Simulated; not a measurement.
The calculation used DFT PBE, scalar-relativistic, plane waves, PAW. Settings: cutoff 420 eV, Γ-centred meshes spaced at most about 0.3 Å⁻¹, and about 0.25 Å⁻¹ or finer for metals (2π included), Gaussian smearing. No spin polarisation in the final relaxations.

Temperature and zero-point effects are left out. All come from trial cells, and lower structures may exist.

Question: These unrelaxed guesses for Al₃Ge₂Ru are each relaxed within their symmetry. Order them by the energy at which they end, lowest first.
A.

```
Al Ge Ru
1.0
     3.88793    0.00000    0.00000
    -1.94397    3.36705    0.00000
     0.00000    0.00000    8.16627
Al Ge Ru
3 2 1
Direct
  0.00000 0.00000 0.50000
  0.33333 0.66667 0.00000
  0.33333 0.66667 0.50000
  0.66667 0.33333 0.24787
  0.66667 0.33333 0.75213
  0.00000 0.00000 0.00000
```

B.

```
Al Ge Ru
1.0
     3.35021    0.00000    0.00000
     0.00000    3.35021    0.00000
     0.00000    0.00000   10.60849
Al Ge Ru
3 2 1
Direct
  0.50000 0.50000 0.17872
  0.50000 0.50000 0.50000
  0.50000 0.50000 0.82128
  0.00000 0.00000 0.33344
  0.00000 0.00000 0.66656
  0.00000 0.00000 0.00000
```

C.

```
Al Ge Ru
1.0
     3.75791    0.00000    0.00000
     0.00000    3.75791    0.00000
     0.00000    0.00000    6.88989
Al Ge Ru
3 2 1
Direct
  0.50000 0.50000 0.13211
  0.50000 0.00000 0.02690
  0.00000 0.50000 0.02690
  0.00000 0.00000 0.80570
  0.50000 0.50000 0.80832
  0.00000 0.00000 0.32247
```

D.

```
Al Ge Ru
1.0
     4.94911    0.00000    0.00000
    -2.47456    4.28606    0.00000
     0.00000    0.00000    5.34513
Al Ge Ru
3 2 1
Cartesian
  1.2373 2.1430 0.0000
  -1.2373 2.1430 0.0000
  2.4746 0.0000 0.0000
  2.4746 1.4287 4.2822
  0.0000 2.8574 1.0629
  0.0000 0.0000 2.6726
```

Answer: C (ends in P4mm, 0 meV/atom), B (ends in P4/mmm, 32 meV/atom), A (ends in P-6m2, 0.32 eV/atom), D (ends in P6/mmm, 0.64 eV/atom).

Cells relaxed within their symmetry can be saddle points. Some types were kept out of the candidates beforehand, so the set may lack a known form.

Run times: 4 of the runs behind this (PBE cell relaxation; inputs of 6 atoms) needed 48 s to 2.4 min of wall time each, on one thread of Arm Neoverse V2. Launch command: `dft run input.yaml --threads 1 --pin off --max-ram 2560MiB --backend cpu --events-out ev --progress --plain --runs-dir out`. The hosts were shared, so the times are rough. The program was a development build.
